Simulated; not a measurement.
## Pt₂Rh: rattling a relaxed structure

The calculation used DFT PBE, scalar-relativistic, plane waves, PAW. Plane waves to 420 eV, a k mesh through Γ of 10×10×10 on the computed 6-atom cell and Gaussian smearing (0.10 eV); no spin polarisation.

The cell below (6 atoms, Fd-3m (No. 227)) is relaxed within its symmetry. It is a trial structure, and others of Pt₂Rh can lie lower.

```
Rh Pt
1.0
     0.00000    3.66621    3.66621
     3.66621    0.00000    3.66621
     3.66621    3.66621    0.00000
Rh Pt
2 4
Direct
  0.50000 0.50000 0.50000
  0.75000 0.75000 0.75000
  0.12500 0.12500 0.12500
  0.62500 0.12500 0.12500
  0.12500 0.12500 0.62500
  0.12500 0.62500 0.12500
```

For the test it was strained at random by about 1.5 %, the atoms were moved at random (σ = 0.15 Å), and all was relaxed without symmetry on a coarse k mesh with 0.1 eV smearing.

The k mesh leaves about 4 meV/atom of noise in metals. Spin–orbit coupling is left out.

Is the structure stable against such a distortion?

It doesn't return. The energy falls by 349 meV/atom on that mesh, the volume changes by -7.4 %, and the end has space group R32 (No. 155) at a loose tolerance.

Cost: 3 runs of about 16 core-minutes in all, on Arm Neoverse V2 (shared hosts).